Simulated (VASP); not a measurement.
# Bi₂Te₃: layer in an electric field

Bi₂Te₃, sheet, 10 atoms in the cell. RPBE; PAW potentials Te, Bi_d (PBE set).

Vacuum (Å): 18; k-point spacing in the plane (1/Å): 0.25; In-plane mesh in multiples of three: yes; Starting cell: layer relaxed first with the same functional; Layers: 2; Field step (eV/Å): 0.02.

## Input

INCAR.step1:
```
ALGO = Normal
AMIN = 0.01
DIPOL = 0.5 0.5 0.5
EDIFF = 1E-7
EFIELD = -0.02
ENCUT = 320
GGA = RP
IDIPOL = 3
ISMEAR = 0
KPAR = 4
LASPH = True
LCHARG = False
LDIPOL = True
LREAL = False
LWAVE = False
NELM = 150
PREC = Accurate
SIGMA = 0.02
```

INCAR.step2, as INCAR.step1 but for:
```
- EFIELD = -0.02
```

INCAR.step3 changes the same tag again: EFIELD = 0.02.

KPOINTS:
```
Automatic mesh
0
Gamma
  9 9 1
  0 0 0
```

POSCAR:
```
Bi2Te3
1.0
    4.4830081516      0.0000000000      0.0000000000
    2.2415040758      3.8823989447      0.0000000000
    0.0000000000      0.0000000000     36.1538327773
Te Bi
6 4
Direct
    0.0000000000      0.0000000000      0.3540529521
    0.3333333333      0.3333333333      0.4591696418
    0.6666666667      0.6666666667      0.2489362623
    0.3333333333      0.6666666667      0.6459470479
    0.6666666666      1.0000000000      0.7510637377
    1.0000000000      1.3333333334      0.5408303582
    0.3333333333      0.3333333333      0.2964939220
    0.6666666667      0.6666666667      0.4116119822
    0.6666666666      1.0000000000      0.5883880178
    1.0000000000      1.3333333334      0.7035060780
```

Commands (each step's output is kept before the next begins):
```
cat potpaw_PBE.64/Te/POTCAR potpaw_PBE.64/Bi_d/POTCAR > POTCAR
cp INCAR.step1 INCAR
mpirun -np 4 vasp_std > vasp.out
rm WAVECAR CHG
cp INCAR.step2 INCAR
mpirun -np 4 vasp_std > vasp.out
rm WAVECAR CHG
cp INCAR.step3 INCAR
mpirun -np 4 vasp_std > vasp.out
```

## Result

- Polarisability along the normal (Å³ per cell): 28.49
- 4 pi alpha over area (Å): 20.57

Field series:

| EFIELD (eV/Å) | dipole along z (e Å, as printed) | gap on the mesh (eV) |
|---|---|---|
| -0.020 | -0.0403 | 0.385 |
| 0.000 | -0.0000 | 0.385 |
| 0.020 | 0.0388 | 0.385 |

Limits: Spin-orbit coupling, left out here, moves the band edges of Bi compounds by some tenths of an eV; the ions are held, so this is the electronic part of the response; the two layers are stacked at a typed spacing and shift, which needn't be a natural stacking, and only the single layer was relaxed.

VASP 6.6.1 took 1032 s on 4 cores (AMD EPYC 9R45 (Zen 5)), a shared host.
